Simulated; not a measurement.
**One slab under several functionals: fcc Au (100), 5 layers**

All-electron LAPW, scalar-relativistic, no spin–orbit coupling; no spin polarisation. Each functional has its own bulk lattice constant and relaxed 1×1 slab, with 16 to 20 Å of vacuum and a dipole correction.

```
functional  area (Å²)  γ (J/m²)  Φ (eV)  Δd12 (%)
       LDA       8.19      1.38       ?      -1.7
    PBEsol       8.34         ?    5.18      -1.9
       PBE       8.64      0.86    5.05      -1.5
    r²SCAN       8.50      1.04    5.06      -1.6
```

Question: Give the missing entry: row "PBEsol", column "γ (J/m²)".

Answer: 1.21.

Question: What belongs in the row "LDA", column "Φ (eV)"?

Answer: 5.45.

Run times: 12 timed runs behind this (inputs of 2 to 5 atoms) needed 15 s to 6.3 min of wall time each (median 1.7 min), on 2 threads of various AMD EPYC and Intel Xeon processors. The hosts were shared, and the program was a development build.
